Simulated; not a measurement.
# YbZn (CsCl type): zero-pressure volume and bulk modulus with revPBE + D4

The task here is to estimate one member of a computed series from the others.

Computed with an electronic-structure code (DFT revPBE + D4, scalar-relativistic, plane waves, PAW, unless a step's input says otherwise).

**The system as given**

The structure is cubic, space group Pm-3m (No. 221). Conventional cell: a = 3.629 Å, b = 3.629 Å, c = 3.629 Å, α = 90.00°, β = 90.00°, γ = 90.00°. Yb (site symmetry m-3m) is surrounded by 8 Zn at 3.14 Å. Zn (site symmetry m-3m) is surrounded by 8 Yb at 3.14 Å.

As a file:

```
Yb Zn
1.0
     3.62900    0.00000    0.00000
     0.00000    3.62900    0.00000
     0.00000    0.00000    3.62900
Yb Zn
1 1
Direct
  0.00000 0.00000 0.00000
  0.50000 0.50000 0.50000
```

At PBE, an earlier run found -1.42 GPa for this cell of 23.896 Å³/atom (8×8×8 mesh), metallic.

The first run:

input.yaml

```yaml
crystal:
  lattice:
    - [3.6289993118, 0.0, 0.0]
    - [0.0, 3.6289993118, 0.0]
    - [0.0, 0.0, 3.6289993118]
  atoms:
    - { symbol: Yb, position: [0.0, 0.0, 0.0] }
    - { symbol: Zn, position: [0.5, 0.5, 0.5] }
basis:
  ecutwfc: 420
  ecutrho_ratio: 4
kpoints:
  mp_grid: { grid: [8, 8, 8] }
hamiltonian:
  xc: revpbe
  dispersion: d4
scf:
  occupations: { method: gaussian, width: 0.05 }
output:
  forces: true
  stress: true
  eigenvalues: true
```

The run is started by

```console
dft run input.yaml --threads 4 --pin off --max-ram 6144MiB --backend cpu --events-out ev --progress --plain --runs-dir out
```

Steps of the session up to this table: At the given cell; Stepping to 23.550 Å³/atom; Stepping to 22.601 Å³/atom; Volume × 0.98 of the new zero; Volume × 1.02 of the new zero; Volume × 0.96 of the new zero; Volume × 1.04 of the new zero.

One of the session's tables, all rows but one given; the rest of the session is left out.

It belongs to the step «Energy and pressure against volume». 

| volume (Å³/atom) | energy (meV/atom) | pressure (GPa) |
| --- | --- | --- |
| 21.697 | 5.43 | 1.99 |
| 22.149 | 1.32 | 0.95 |
| 22.601 | 0.00 | 0.01 |
| 23.053 | ? | ? |
| 23.505 | 4.64 | -1.59 |

**Question.** Estimate the row for volume (Å³/atom) = 23.053.

Worked estimate for «energy (meV/atom)». A straight line through the neighbours (22.601, 0.00) and (23.505, 4.64) gives 0.00 + (4.64 − 0.00) × (23.053 − 22.601) / (23.505 − 22.601) = 2.32; a parabola fitted to 3 rows on both sides gives 1.11.

**Answer.** energy (meV/atom): 1.20; pressure (GPa): -0.83. In «energy (meV/atom)» the line misses by +1.12 and the parabola by -0.09.

Cost: 8 of the runs behind this (inputs of 2 atoms) took 1.4 to 2 s of wall time each (median 1.6 s), on 4 threads of Arm Neoverse N1. Among them: PBE single point, 2 s. The hosts were shared, and the program was a development build.
